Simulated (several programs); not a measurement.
# What each method gives for CCHF (chair-type functionalised monolayer)

CCHF as a chair-type functionalised monolayer, relaxed with r2SCAN in the unnamed code, was computed with several methods. The sheet's in-plane cell has a = 2.556 Å, b = 2.556 Å (γ = 120.0°), and its outermost atoms lie 2.94 Å apart along the normal. Around C lie 1 H at 1.10 Å and 3 C at 1.55 Å; around C lie 1 F at 1.36 Å and 3 C at 1.55 Å; around H lie 1 C at 1.10 Å; around F lie 1 C at 1.36 Å. No spin polarisation and no zero-point or thermal motion; the cell was built from a prototype and may be hypothetical.

```xyz
4
Lattice="2.5556 0.0000 0.0000 -1.2778 2.2132 0.0000 0.0000 0.0000 29.2929" Properties=species:S:1:pos:R:3 pbc="T T F"
C     0.0000    1.4755   10.2634
C     1.2778    0.7377    9.7883
H     0.0000    1.4755   11.3617
F     1.2778    0.7377    8.4238
```
Periodic in the plane only; c spans the vacuum.

Gaps and times are for a single point on this cell. Times are rough, from shared hosts (Arm Neoverse N1; Arm Neoverse V1), and each method has its own mesh and cell size. PM6 (MOPAC), PM7 (MOPAC), GFN1-xTB (tblite), GFN2-xTB (tblite) treat a cluster of cells at its zone centre, which samples few k points: where these miss a band edge, the gap comes out too large for that reason alone. Gaps from k meshes are read at a limited set of points (mesh, symmetry points, PBE's band edges), so each method's own least gap may be somewhat smaller. xTB and the PM methods were fitted mostly to molecules, and can miss a solid's gap by electronvolts. Minimal bases can be far off for gaps. Times of the plane-wave rungs are withheld (a dash), since they come from other jobs, hosts and meshes; the meshes of hybrids and Hartree-Fock don't converge their gaps to the digits shown. GLLB-SC's gap includes the derivative discontinuity. d marks a direct gap, i an indirect one (no mark: not told apart).

```csv
method,kind,gap (eV),atoms computed,processor time
PM7 (MOPAC),semi-empirical,11.87,cluster,–
PM6 (MOPAC),semi-empirical,12.01,cluster,–
GFN1-xTB (tblite),tight binding,6.43,cluster,–
"light PBE (260 eV, its own mesh)",light plane-wave,2.66 d,4,1.9 s
GFN2-xTB (tblite),tight binding,7.00,cluster,–
PBE/single zeta (GPAW),small basis,4.99 d,4,–
PBE,semilocal,2.57 d,4,–
LDA,semilocal,2.61 d,4,–
r2SCAN,semilocal,3.18 d,4,–
GLLB-SC (GPAW),model potential,6.39,4,–
PBE0,hybrid,4.30 d,4,–
HSE06,hybrid,3.65 d,4,–
Hartree-Fock,exact exchange,7.78 d,4,–
r2SCANh,hybrid,3.79 d,4,–
```

Against HSE06 (3.65 eV) the nearest gap at the points sampled is that of r2SCANh (+0.14 eV) and the farthest that of PM6 (MOPAC) (+8.36 eV). HSE06 is only a yardstick of convenience, and nearness to it can be luck.
